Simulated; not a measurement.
**GaP (rocksalt type): a single-point run**

The task is a single-point run on GaP (rocksalt type). The structure is shown as the input types it.

Method: Kohn-Sham DFT, with the functional, basis and potentials that each input names (as first typed).

1 further run of the same task is left out (set aside as unsound or not needed).

**1. The structure to begin with**

Symmetry: Immm, No. 71, orthorhombic system. The conventional cell has a = 3.613 Å, b = 3.686 Å, c = 5.161 Å, α = 90.00°, β = 90.00°, γ = 90.00°. Ga (site symmetry mmm) is surrounded by 6 P at 2.58 Å. P (site symmetry mmm) is surrounded by 6 Ga at 2.58 Å.

As a file:

```cif
data_structure
_symmetry_space_group_name_H-M 'Immm'
_symmetry_Int_Tables_number 71
_cell_length_a 3.6128
_cell_length_b 3.6858
_cell_length_c 5.1609
_cell_angle_alpha 90.000
_cell_angle_beta 90.000
_cell_angle_gamma 90.000
_cell_volume 68.72
loop_
_atom_site_label
_atom_site_type_symbol
_atom_site_symmetry_multiplicity
_atom_site_Wyckoff_symbol
_atom_site_fract_x
_atom_site_fract_y
_atom_site_fract_z
_atom_site_occupancy
Ga1 Ga 2 a 0.00000 0.00000 0.00000 1
P1 P 2 c 0.00000 0.00000 0.50000 1
```

**2. The calculation**

Contents of input.yaml:

```yaml
crystal:
  lattice:
    - [-0.0258046764, 2.5804676421, 2.5804676421]
    - [2.5804676421, -0.0258046764, 2.5804676421]
    - [2.5546629657, 2.5546629657, 0.0]
  atoms:
    - { symbol: Ga, position: [0.0, 0.0, 0.0] }
    - { symbol: P, position: [0.5, 0.5, 0.5] }
kpoints:
  mp_grid: { grid: [12, 12, 12] }
scf:
  occupations: { method: fermi_dirac, width: 0.05 }
  max_iter: 75
hamiltonian:
  xc: pbe
  pseudopotentials: { kind: all_electron, lapw: { basis_error: 0.001 } }
  hubbard: { sites: [{ species: Ga, l: p, u_eff: 40.0 }] }
output:
  forces: true
  stress: true
  eigenvalues: true
```

Launch:

```console
> dft run input.yaml --threads 1 --pin off --max-ram 2048MiB --backend cpu --events-out ev --progress --plain --runs-dir out
```

What happens when this is run?

The run converged and reported no error, with warnings (filled band counts differ across k points). It gives a pressure of 62 GPa, which is large; a structure far from rest gives such values too, whatever the setting.

In the input, hamiltonian.hubbard.sites is [{species: Ga, l: p, u_eff: 40.0}]. A U of this value distorts the shell's occupations and the levels near the Fermi energy.

The test: delete hamiltonian.hubbard.sites.

Run times: of two timed runs behind this (inputs of 2 atoms), the shorter took 51 s of wall time and the longer 73 s, on one thread (processor not recorded). The program was a development build.
